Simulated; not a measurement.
# SnGeTe2: how the settings move a single-point run

Question: which choices in the input matter for SnGeTe2? The cell is built on a prototype (ordering on rocksalt) and needn't be the phase found in nature.

Program: an electronic-structure code. Level of theory: reference: DFT, PBE, plane waves, PAW. These are calculated values, not measurements.

1 further run of the same task is left out (for a known fault of the program).

### Step 1. The structure to begin with

The structure is tetragonal, space group P4/mmm (No. 123). The conventional cell has a = 4.371 Å, b = 4.371 Å, c = 6.189 Å, α = 90.00°, β = 90.00°, γ = 90.00°. Ge (site symmetry 4/mmm) is surrounded by 6 Te at 3.09 Å. Te (site symmetry 4/mmm) is surrounded by 4 Sn at 3.09 Å and 2 Ge at 3.09 Å. Sn (site symmetry 4/mmm) has 6 Te at 3.09 Å as nearest neighbours. Te (site symmetry 4/mmm) is surrounded by 4 Ge at 3.09 Å and 2 Sn at 3.09 Å.

As a file:

```cif
data_structure
_symmetry_space_group_name_H-M 'P 1'
_symmetry_Int_Tables_number 1
_cell_length_a 4.3714
_cell_length_b 4.3714
_cell_length_c 6.1888
_cell_angle_alpha 90.000
_cell_angle_beta 90.000
_cell_angle_gamma 90.000
_cell_volume 118.26
loop_
_atom_site_label
_atom_site_type_symbol
_atom_site_fract_x
_atom_site_fract_y
_atom_site_fract_z
_atom_site_occupancy
Ge1 Ge 0.00000 0.00000 0.00000 1
Te1 Te 0.00000 0.00000 0.50000 1
Sn1 Sn 0.50000 0.50000 0.50000 1
Te2 Te 0.50000 0.50000 0.00000 1
```

### Step 2. Baseline

input.yaml

```yaml
crystal:
  lattice:
    - [4.3714398914, 0.0, 0.0]
    - [0.0, 4.3714398914, 0.0]
    - [0.0, 0.0, 6.1887558691]
  atoms:
    - { symbol: Ge, position: [0.0, 0.0, 0.0] }
    - { symbol: Te, position: [0.0, 0.0, 0.5] }
    - { symbol: Sn, position: [0.5, 0.5, 0.5] }
    - { symbol: Te, position: [0.5, 0.5, 0.0] }
kpoints:
  mp_grid: { grid: [4, 4, 4] }
hamiltonian:
  xc: pbe
scf:
  occupations: { method: fermi_dirac, width: 0.02 }
  n_extra_bands: 5
output:
  forces: true
  stress: true
  eigenvalues: true
  write_density: true
  write_potential: true
  elf: true
  volumetric_format: npy
```

Launch:

```bash
$ dft run input.yaml --threads 4 --pin off --max-ram 3686MiB --backend cpu --events-out ev --progress --plain --runs-dir out
```

Standard output (excerpt; [...] marks lines left out):

```text
Warning: RAYON_NUM_THREADS=4 ignored (pool sized by the plan → 4); use --threads N
scf.n_extra_bands = 5 over 30 filled bands (N_el = 60.0): the run solves 35 bands
[...]
Pseudopotentials: kind: paw
Pseudopotential: Ge, paw, valence charge 14, recommended cutoff 420 eV (normal), Ge.paw
Pseudopotential: Te, paw, valence charge 16, recommended cutoff 420 eV (normal), Te.paw
Pseudopotential: Sn, paw, valence charge 14, recommended cutoff 420 eV (normal), Sn.paw
Functional definition: PBE
[...]
Crystal: 4 atoms, lattice volume = 118.264 Å³
Basis set: ecut = 420 eV, 2301 PW (Γ), exchange–correlation on 60×60×90 points (8 copies of the dense FFT grid, shifted against one another)
Bands: 35, of which v1, the nominal top of the filled ones, is band 30 counted from 1 (29 counted from 0)
Symmetry: 16 space group operations
Space group: P4/mmm (ITA 123), of the structure as read, at distance tolerance 4.9e-5 Å
k-points: 18 of 64
[...]
SCF iter   1: F=—  HF=-24279.719907 eV  |F-HF|=—  |Δ(HF+E_count)|=         —  Δρ=1.01e-3  dr2=2.31e-3  ethr=1.77e-3  ⟨swp⟩=7.1  Hψ=2601  notcnv=0
[...]
SCF iter   7: F=-24279.717542 eV  HF=-24279.717542 eV  |F-HF|=1.01e-8  |Δ(HF+E_count)|=   1.89e-8  Δρ=3.18e-6  dr2=1.22e-8  ethr=1.67e-10  ⟨swp⟩=12.1  Hψ=4373  notcnv=0
[...]
SCF converged after 7 iterations
Free energy (F): -24279.717542 eV
[...]
E sigma→0 (E₀):  -24279.716599 eV
Entropy (-TS):   -0.001886 eV (-0.471 meV/atom)
Fermi energy:    9.419187 eV
[...]
--- Forces (eV/Å), atoms counted from 1 ---
  atom   1  Ge     0.00000000    -0.00000000     0.00000000
  atom   2  Te     0.00000000     0.00000000     0.00000000
  atom   3  Sn     0.00000000     0.00000000     0.00000000
  atom   4  Te     0.00000000     0.00000000     0.00000000
[...]
--- Stress (GPa, compression-positive) ---
        0.699581       0.000000       0.000000
        0.000000       0.699581       0.000000
        0.000000       0.000000       0.680760
  P = ⅓ Tr σ = 0.6933 GPa (6.933 kbar)
--- Band table (eV; the first three rows and the last of 18) ---
[...]
```

It took 2.9 s on 4 threads of Arm Neoverse N1, shared host; peak memory 0.48 GiB.

### Step 3. Changing settings: xc_grid 3

Edit input.yaml of step 2 so:

```diff
@@ -21,5 +21,3 @@
   eigenvalues: true
-  write_density: true
-  write_potential: true
-  elf: true
-  volumetric_format: npy
+basis:
+  xc_grid: 3
```

Launch:

```bash
$ dft run input.yaml --threads 4 --pin off --max-ram 3686MiB --backend cpu --events-out ev --progress --plain --runs-dir out
```

Standard output (excerpt; [...] marks lines left out):

```text
Warning: RAYON_NUM_THREADS=4 ignored (pool sized by the plan → 4); use --threads N
scf.n_extra_bands = 5 over 30 filled bands (N_el = 60.0): the run solves 35 bands
[...]
[... 5 set-up lines as earlier in the session ...]
[...]
Crystal: 4 atoms, lattice volume = 118.264 Å³
Basis set: ecut = 420 eV, 2301 PW (Γ), exchange–correlation on 90×90×135 points (27 copies of the dense FFT grid, shifted against one another)
Bands: 35, of which v1, the nominal top of the filled ones, is band 30 counted from 1 (29 counted from 0)
[... 2 set-up lines as earlier in the session ...]
k-points: 18 of 64
[...]
SCF iter   1: F=—  HF=-24279.719895 eV  |F-HF|=—  |Δ(HF+E_count)|=         —  Δρ=1.01e-3  dr2=2.31e-3  ethr=1.77e-3  ⟨swp⟩=7.1  Hψ=2601  notcnv=0
[...]
SCF iter   7: F=-24279.717545 eV  HF=-24279.717545 eV  |F-HF|=9.91e-9  |Δ(HF+E_count)|=   2.02e-8  Δρ=3.25e-6  dr2=1.27e-8  ethr=1.67e-10  ⟨swp⟩=7.8  Hψ=2522  notcnv=0
[...]
SCF converged after 7 iterations
Free energy (F): -24279.717545 eV
[...]
E sigma→0 (E₀):  -24279.716602 eV
Entropy (-TS):   -0.001886 eV (-0.471 meV/atom)
Fermi energy:    9.419188 eV
[...]
--- Forces (eV/Å), atoms counted from 1 ---
  atom   1  Ge    -0.00000000    -0.00000000     0.00000000
  atom   2  Te    -0.00000000     0.00000000     0.00000000
  atom   3  Sn     0.00000000    -0.00000000     0.00000000
  atom   4  Te     0.00000000     0.00000000     0.00000000
[...]
--- Stress (GPa, compression-positive) ---
        0.699582       0.000000       0.000000
        0.000000       0.699582       0.000000
        0.000000       0.000000       0.680763
  P = ⅓ Tr σ = 0.6933 GPa (6.933 kbar)
--- Band table (eV; the first three rows and the last of 18) ---
[...]
```

Wall time 2.2 s (4 threads of Arm Neoverse N1, shared host); peak memory 0.5 GiB.

Changing the numerical grids leaves the energy as it was (0.0 meV/atom).

### Step 4. A run with other settings

Edit input.yaml of step 2 so:

```diff
@@ -17,2 +17,4 @@
   n_extra_bands: 5
+  convergence: { dr2_threshold: 0.0001 }
+  max_iter: 66
 output:
@@ -21,5 +23 @@
   eigenvalues: true
-  write_density: true
-  write_potential: true
-  elf: true
-  volumetric_format: npy
```

Launch:

```bash
$ dft run input.yaml --threads 4 --pin off --max-ram 3686MiB --backend cpu --events-out ev --progress --plain --runs-dir out
```

Standard output (excerpt; [...] marks lines left out):

```text
Warning: scf.convergence.dr2_threshold = 1e-4 eV is looser than this run's default, which is 1e-7 eV or tighter. The error in the forces grows as the threshold's square root, so leave the key out unless less accurate forces are enough
Warning: output.stress: scf.convergence.dr2_threshold = 1e-4 eV is looser than the 4e-10 eV advised for a printed stress (1e-10 eV for each atom of the cell: 4). What an SCF threshold leaves in a stress goes as its square root, and in the free energy as the threshold itself, and one [...]
Warning: RAYON_NUM_THREADS=4 ignored (pool sized by the plan → 4); use --threads N
scf.n_extra_bands = 5 over 30 filled bands (N_el = 60.0): the run solves 35 bands
[...]
[... 5 set-up lines as earlier in the session ...]
[...]
Crystal: 4 atoms, lattice volume = 118.264 Å³
Basis set: ecut = 420 eV, 2301 PW (Γ), exchange–correlation on 60×60×90 points (8 copies of the dense FFT grid, shifted against one another)
Bands: 35, of which v1, the nominal top of the filled ones, is band 30 counted from 1 (29 counted from 0)
[... 2 set-up lines as earlier in the session ...]
k-points: 18 of 64
[...]
SCF iter   1: F=—  HF=-24279.719907 eV  |F-HF|=—  |Δ(HF+E_count)|=         —  Δρ=1.01e-3  dr2=2.31e-3  ethr=1.77e-3  ⟨swp⟩=7.1  Hψ=2601  notcnv=0
[...]
SCF iter   6: F=-24279.717542 eV  HF=-24279.717542 eV  |F-HF|=9.14e-8  |Δ(HF+E_count)|=   1.90e-7  Δρ=1.04e-5  dr2=1.12e-7  ethr=1.28e-9  ⟨swp⟩=4.0  Hψ=2162  notcnv=0
[...]
SCF converged after 6 iterations
Free energy (F): -24279.717542 eV
[...]
E sigma→0 (E₀):  -24279.716599 eV
Entropy (-TS):   -0.001886 eV (-0.471 meV/atom)
Fermi energy:    9.419293 eV
[...]
--- Forces (eV/Å), atoms counted from 1 ---
  atom   1  Ge     0.00000000     0.00000000     0.00000000
  atom   2  Te     0.00000000     0.00000000     0.00000000
  atom   3  Sn     0.00000000     0.00000000     0.00000000
  atom   4  Te    -0.00000000    -0.00000000     0.00000000
[...]
--- Stress (GPa, compression-positive) ---
        0.699706       0.000000       0.000000
        0.000000       0.699706       0.000000
        0.000000       0.000000       0.680941
  P = ⅓ Tr σ = 0.6935 GPa (6.935 kbar)
--- Band table (eV; the first three rows and the last of 18) ---
[...]
```

Wall time 2.2 s (4 threads of Arm Neoverse N1, shared host); peak memory 0.47 GiB.

### Step 5. A look at that input

The run converged and reported no error, with warnings (force scf threshold loose, stress scf threshold loose). Its log warns: «scf.convergence.dr2_threshold = 1e-4 eV is looser than this run's default, which is 1e-7 eV or tighter. The error in the forces grows as the threshold's square root ...»

The threshold asked is loose, but the program put off the close and ended at dr2 = 1.1e-7, so little accuracy was lost here.

The way back: delete scf.convergence.dr2_threshold (the default then holds).

Same state: the changed convergence setting leaves the energy within 0.5 meV/atom.

### Step 6. The same system, input altered

Edit input.yaml of step 2 so:

```diff
@@ -17,2 +17,4 @@
   n_extra_bands: 5
+  mixing: { beta: 1.0 }
+  max_iter: 67
 output:
@@ -21,5 +23 @@
   eigenvalues: true
-  write_density: true
-  write_potential: true
-  elf: true
-  volumetric_format: npy
```

Launch:

```bash
$ dft run input.yaml --threads 4 --pin off --max-ram 3686MiB --backend cpu --events-out ev --progress --plain --runs-dir out
```

Standard output (excerpt; [...] marks lines left out):

```text
Warning: RAYON_NUM_THREADS=4 ignored (pool sized by the plan → 4); use --threads N
scf.n_extra_bands = 5 over 30 filled bands (N_el = 60.0): the run solves 35 bands
[...]
[... 5 set-up lines as earlier in the session ...]
[...]
Crystal: 4 atoms, lattice volume = 118.264 Å³
Basis set: ecut = 420 eV, 2301 PW (Γ), exchange–correlation on 60×60×90 points (8 copies of the dense FFT grid, shifted against one another)
Bands: 35, of which v1, the nominal top of the filled ones, is band 30 counted from 1 (29 counted from 0)
[... 2 set-up lines as earlier in the session ...]
k-points: 18 of 64
[...]
SCF iter   1: F=—  HF=-24279.719907 eV  |F-HF|=—  |Δ(HF+E_count)|=         —  Δρ=1.01e-3  dr2=2.31e-3  ethr=1.77e-3  ⟨swp⟩=7.1  Hψ=2601  notcnv=0
[...]
SCF iter   7: F=-24279.717542 eV  HF=-24279.717542 eV  |F-HF|=1.81e-8  |Δ(HF+E_count)|=   9.03e-8  Δρ=4.37e-6  dr2=3.46e-8  ethr=1.67e-10  ⟨swp⟩=8.2  Hψ=2585  notcnv=0
[...]
SCF converged after 7 iterations
Free energy (F): -24279.717542 eV
[...]
E sigma→0 (E₀):  -24279.716599 eV
Entropy (-TS):   -0.001886 eV (-0.472 meV/atom)
Fermi energy:    9.419221 eV
[...]
--- Forces (eV/Å), atoms counted from 1 ---
  atom   1  Ge    -0.00000000     0.00000000     0.00000000
  atom   2  Te     0.00000000     0.00000000     0.00000000
  atom   3  Sn     0.00000000    -0.00000000     0.00000000
  atom   4  Te     0.00000000     0.00000000     0.00000000
[...]
--- Stress (GPa, compression-positive) ---
        0.699617       0.000000       0.000000
        0.000000       0.699617       0.000000
        0.000000       0.000000       0.680675
  P = ⅓ Tr σ = 0.6933 GPa (6.933 kbar)
--- Band table (eV; the first three rows and the last of 18) ---
[...]
```

Wall time 2.2 s (4 threads of Arm Neoverse N1, shared host); peak memory 0.47 GiB.

### Step 7. Can this result be trusted?

The run converged and reported no error. That alone doesn't make the input a sound one.

The suspect setting: scf.mixing.beta is 1.0. The risk: mixing too aggressive. Here it converged all the same; such a setting changes the road, not the converged state.

The way back: delete scf.mixing.beta (the default then holds).

Energy and cycle count are those of the reference, so the change (mixing) left the result and the number of cycles as they were.

### Step 8. Variant: occupations.method cold, occupations.width 0.001

Edit input.yaml of step 2 so:

```diff
@@ -15,3 +15,3 @@
 scf:
-  occupations: { method: fermi_dirac, width: 0.02 }
+  occupations: { method: cold, width: 0.001 }
   n_extra_bands: 5
@@ -21,5 +21 @@
   eigenvalues: true
-  write_density: true
-  write_potential: true
-  elf: true
-  volumetric_format: npy
```

Launch:

```bash
$ dft run input.yaml --threads 4 --pin off --max-ram 3686MiB --backend cpu --events-out ev --progress --plain --runs-dir out
```

Standard output (excerpt; [...] marks lines left out):

```text
Warning: RAYON_NUM_THREADS=4 ignored (pool sized by the plan → 4); use --threads N
scf.n_extra_bands = 5 over 30 filled bands (N_el = 60.0): the run solves 35 bands
[...]
[... 5 set-up lines as earlier in the session ...]
[...]
Crystal: 4 atoms, lattice volume = 118.264 Å³
Basis set: ecut = 420 eV, 2301 PW (Γ), exchange–correlation on 60×60×90 points (8 copies of the dense FFT grid, shifted against one another)
Bands: 35, of which v1, the nominal top of the filled ones, is band 30 counted from 1 (29 counted from 0)
[... 2 set-up lines as earlier in the session ...]
[...]
Free energy (F): -24279.716537 eV
[...]
E sigma→0 (E₀):  -24279.716537 eV
Fermi energy:    9.426789 eV
Step filling:    the computed levels leave a gap of 0.0377 eV = 37.7 smearing widths at the electron count; against every level under it full and every level over it empty, smearing changes F+E_penalty+E_count by +7.59e-162 meV and its σ→0 estimate by -3.22e-157 meV
[...]
--- Forces (eV/Å), atoms counted from 1 ---
  atom   1  Ge     0.00000000     0.00000000     0.00000000
  atom   2  Te     0.00000000     0.00000000     0.00000000
  atom   3  Sn     0.00000000     0.00000000     0.00000000
  atom   4  Te     0.00000000    -0.00000000     0.00000000
[...]
--- Stress (GPa, compression-positive) ---
        0.608834       0.000000       0.000000
        0.000000       0.608834       0.000000
        0.000000       0.000000       0.866945
  P = ⅓ Tr σ = 0.6949 GPa (6.949 kbar)
--- Band table (eV; the first three rows and the last of 18) ---
[...]
```

Run time: 2.4 s. Hardware: 4 threads of Arm Neoverse N1, shared host; peak memory 0.48 GiB.

Changing the smearing leaves the energy as it was (0.0 meV/atom).

### Step 9. Changed: n_extra_bands 24

Edit input.yaml of step 2 so:

```diff
@@ -16,3 +16,3 @@
   occupations: { method: fermi_dirac, width: 0.02 }
-  n_extra_bands: 5
+  n_extra_bands: 24
 output:
@@ -21,5 +21 @@
   eigenvalues: true
-  write_density: true
-  write_potential: true
-  elf: true
-  volumetric_format: npy
```

Launch:

```bash
$ dft run input.yaml --threads 4 --pin off --max-ram 3686MiB --backend cpu --events-out ev --progress --plain --runs-dir out
```

Standard output (excerpt; [...] marks lines left out):

```text
Warning: RAYON_NUM_THREADS=4 ignored (pool sized by the plan → 4); use --threads N
scf.n_extra_bands = 24 over 30 filled bands (N_el = 60.0): the run solves 54 bands
[...]
[... 5 set-up lines as earlier in the session ...]
[...]
Crystal: 4 atoms, lattice volume = 118.264 Å³
Basis set: ecut = 420 eV, 2301 PW (Γ), exchange–correlation on 60×60×90 points (8 copies of the dense FFT grid, shifted against one another)
Bands: 54, of which v1, the nominal top of the filled ones, is band 30 counted from 1 (29 counted from 0)
[... 2 set-up lines as earlier in the session ...]
k-points: 18 of 64
[...]
SCF iter   1: F=—  HF=-24279.720034 eV  |F-HF|=—  |Δ(HF+E_count)|=         —  Δρ=1.02e-3  dr2=2.39e-3  ethr=1.77e-3  ⟨swp⟩=6.9  Hψ=4669  notcnv=0  defer=171
[...]
SCF iter   6: F=-24279.717542 eV  HF=-24279.717542 eV  |F-HF|=7.95e-8  |Δ(HF+E_count)|=   4.64e-8  Δρ=8.52e-6  dr2=8.44e-8  ethr=1.67e-10  ⟨swp⟩=14.5  Hψ=5985  notcnv=0
[...]
SCF converged after 6 iterations
Free energy (F): -24279.717542 eV
[...]
E sigma→0 (E₀):  -24279.716599 eV
Entropy (-TS):   -0.001886 eV (-0.471 meV/atom)
Fermi energy:    9.419306 eV
[...]
--- Forces (eV/Å), atoms counted from 1 ---
  atom   1  Ge    -0.00000000    -0.00000000     0.00000000
  atom   2  Te     0.00000000     0.00000000     0.00000000
  atom   3  Sn     0.00000000    -0.00000000     0.00000000
  atom   4  Te     0.00000000     0.00000000     0.00000000
[...]
--- Stress (GPa, compression-positive) ---
        0.699702       0.000000       0.000000
        0.000000       0.699702       0.000000
        0.000000       0.000000       0.680887
  P = ⅓ Tr σ = 0.6934 GPa (6.934 kbar)
--- Band table (eV; the first three rows and the last of 18) ---
[...]
```

Wall time 2.9 s (4 threads of Arm Neoverse N1, shared host); peak memory 0.51 GiB.

Same state: the changed band count leaves the energy within 0.5 meV/atom.

### Step 10. Changed: xc r2scan

Edit input.yaml of step 2 so:

```diff
@@ -13,3 +13,3 @@
 hamiltonian:
-  xc: pbe
+  xc: r2scan
 scf:
@@ -21,5 +21 @@
   eigenvalues: true
-  write_density: true
-  write_potential: true
-  elf: true
-  volumetric_format: npy
```

Launch:

```bash
$ dft run input.yaml --threads 4 --pin off --max-ram 3686MiB --backend cpu --events-out ev --progress --plain --runs-dir out
```

Standard output (excerpt; [...] marks lines left out):

```text
Warning: RAYON_NUM_THREADS=4 ignored (pool sized by the plan → 4); use --threads N
scf.n_extra_bands = 5 over 30 filled bands (N_el = 60.0): the run solves 35 bands
[...]
[... 1 set-up line as earlier in the session ...]
Pseudopotential: Ge, paw, valence charge 14, recommended cutoff 500 eV (meta_gga), Ge.paw
Pseudopotential: Te, paw, valence charge 16, recommended cutoff 500 eV (meta_gga), Te.paw
Pseudopotential: Sn, paw, valence charge 14, recommended cutoff 500 eV (meta_gga), Sn.paw
Functional definition: r2SCAN
[...]
Crystal: 4 atoms, lattice volume = 118.264 Å³
Basis set: ecut = 500 eV, 2983 PW (Γ), exchange–correlation on 128×128×192 points (64 copies of the dense FFT grid, shifted against one another)
Bands: 35, of which v1, the nominal top of the filled ones, is band 30 counted from 1 (29 counted from 0)
[... 1 set-up line as earlier in the session ...]
[...]
SCF iter   1: F=—  HF=-24331.574113 eV  |F-HF|=—  |Δ(HF+E_count)|=         —  Δρ=3.97e-3  dr2=1.15e-2  dr2_τ=1.20e-3  ethr=1.77e-3  ⟨swp⟩=7.2  Hψ=2640  notcnv=0
[...]
SCF iter   8: F=-24331.591505 eV  HF=-24331.591505 eV  |F-HF|=2.98e-9  |Δ(HF+E_count)|=   7.24e-8  Δρ=3.15e-6  dr2=1.43e-8  dr2_τ=2.14e-10  ethr=1.67e-10  ⟨swp⟩=8.8  Hψ=2709  notcnv=0
[...]
SCF converged after 8 iterations
Free energy (F): -24331.591505 eV
[...]
E sigma→0 (E₀):  -24331.590649 eV
Entropy (-TS):   -0.001713 eV (-0.428 meV/atom)
Fermi energy:    9.361715 eV
[...]
--- Forces (eV/Å), atoms counted from 1 ---
  atom   1  Ge    -0.00000000    -0.00000000     0.00000000
  atom   2  Te     0.00000000     0.00000000     0.00000000
  atom   3  Sn     0.00000000     0.00000000     0.00000000
  atom   4  Te     0.00000000     0.00000000     0.00000000
[...]
--- Stress (GPa, compression-positive) ---
       -0.107483       0.000000       0.000000
        0.000000      -0.107483       0.000000
        0.000000       0.000000      -0.412441
  P = ⅓ Tr σ = -0.2091 GPa (-2.091 kbar)
--- Band table (eV; the first three rows and the last of 18) ---
[...]
```

Wall time 5.4 s (4 threads of Arm Neoverse N1, shared host); peak memory 0.67 GiB.

After a change of functional the difference of the totals has no physical meaning; the pressure goes from 0.7 to -0.2 GPa and the gap on the mesh goes from 0.05 to 0.01 eV. At this fixed cell a lower pressure means that this functional prefers a smaller volume than the reference.

### Step 11. Side by side

```
                                                run     ending       energy change  pressure (GPa)  gap (eV)  force (eV/Å)  cycles   time
                                          reference  converged                   0             0.7      0.05          0.00       7  2.9 s
                                       1: xc_grid 3  converged        0.0 meV/atom             0.7      0.05          0.00       7  2.2 s
                            2: dr2_threshold 0.0001  converged        0.0 meV/atom             0.7      0.05          0.00       6  2.2 s
                                 3: mixing.beta 1.0  converged        0.0 meV/atom             0.7      0.05          0.00       7  2.2 s
4: occupations.method cold, occupations.width 0.001  converged  0.0 meV/atom (σ→0)             0.7      0.04          0.00       7  2.4 s
                                5: n_extra_bands 24  converged        0.0 meV/atom             0.7      0.05          0.00       6  2.9 s
                                       6: xc r2scan  converged      not comparable            -0.2      0.01          0.00       8  5.4 s
```

Times don't compare one to one where runs were asked for different outputs or read a saved state (see the inputs); cycles may leave out searches for a lower state.

Residual by cycle in the longest SCF loop of each run; runs are numbered as in the table. The quantity is the density residual dr2, in eV.

```
cycle  reference    run 1    run 2    run 3    run 4    run 5    run 6
    1    0.00231  0.00231  0.00231  0.00231  0.00318  0.00239   0.0115
    2     6.2e-4   6.2e-4   6.2e-4   2.6e-4   9.4e-4   7.2e-4  0.00513
    3     5.1e-5   5.1e-5   5.1e-5   3.5e-5   7.8e-5   5.3e-5  0.00215
    4     9.1e-6   9.1e-6   9.1e-6   6.5e-6   1.1e-5   6.5e-6   7.9e-5
    5     7.7e-7   7.7e-7   7.7e-7   1.2e-6   8.0e-7   2.6e-7   2.1e-5
    6     1.1e-7   1.1e-7   1.1e-7   1.9e-7   1.4e-7   8.4e-8   1.9e-6
    7     1.2e-8   1.3e-8        -   3.5e-8   2.4e-8        -   2.5e-7
    8          -        -        -        -        -        -   1.4e-8
```

**Reading.** Of the converged runs whose energies compare with the reference's, none moves it noticeably. Of the variants the dearest is «xc r2scan» (5.4 s), the cheapest «mixing.beta 1.0» (2.2 s), on a shared host.
